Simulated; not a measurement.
Computed with DFT PBE, scalar-relativistic, plane waves, PAW. All cells share a 420 eV cutoff and Γ-centred k meshes spaced about 0.3 Å⁻¹ or finer (0.25 for metals, 2π included). No spin polarisation in the final relaxations.

Each of these unrelaxed guesses is relaxed in cell and atoms within its symmetry. A guess keeps its type if space group and coordination stay and the shape of the cell changes little (axis ratios within about 15 %, angles within 6°); the volume may change.

1. Si4IrPd

```
CELL_PARAMETERS angstrom
1.93565 1.11755 6.25576
-1.93565 1.11755 6.25576
0.00000 -2.23510 6.25576
ATOMIC_POSITIONS crystal
Si 0.63095 0.63095 0.63095
Si 0.11856 0.11856 0.11856
Si 0.88144 0.88144 0.88144
Si 0.36905 0.36905 0.36905
Pd 0.50000 0.50000 0.50000
Ir 0.00000 0.00000 0.00000
```

2. In6GeO

```
CELL_PARAMETERS angstrom
3.06995 1.77244 5.87471
-3.06995 1.77244 5.87471
0.00000 -3.54487 5.87471
ATOMIC_POSITIONS crystal
In 0.38286 0.07138 0.77755
In 0.07138 0.77755 0.38286
In 0.22245 0.61714 0.92862
In 0.92862 0.22245 0.61714
In 0.61714 0.92862 0.22245
In 0.77755 0.38286 0.07138
Ge 0.50000 0.50000 0.50000
O 0.00000 0.00000 0.00000
```

Q: Which keep their type?

A: Guess 1 keeps its type.

```tsv
guess	kept	start group	end group	V start (Å³/atom)	V end	b/a and c/a, end over start	nearest neighbours start	nearest neighbours end
1	yes	R-3m	R-3m	13.5	15.9	1.00, 1.01	Ir 8, Pd 8, Si 4/7	Ir 8, Pd 8, Si 4/7
2	no	R-3	R-3	24.0	24.0	1.00, 0.77	Ge 6, In 1, O 6	Ge 6, In 2, O 6
```

Neighbours count within 15 % of an atom's shortest distance; end groups are read at 0.02 Å (0.05 Å in metals).

Spin–orbit coupling, which can matter for Ir, is left out. With atoms moved at random, Si4IrPd R-3m came back. Without a clear test, and held by symmetry: In6GeO R-3.

In counts of neighbours, a slash parts the counts of unlike sites.

Run times: 4 of the runs behind this (PBE cell relaxation; inputs of 6 to 8 atoms) took 10 s to 4.4 min of wall time each, on one thread of Arm Neoverse V2 or Intel Xeon 6975P-C (Granite Rapids). Launch command: `dft run input.yaml --threads 1 --pin off --max-ram 2560MiB --backend cpu --events-out ev --progress --plain --runs-dir out`. The hosts were shared, and the program was a development build.
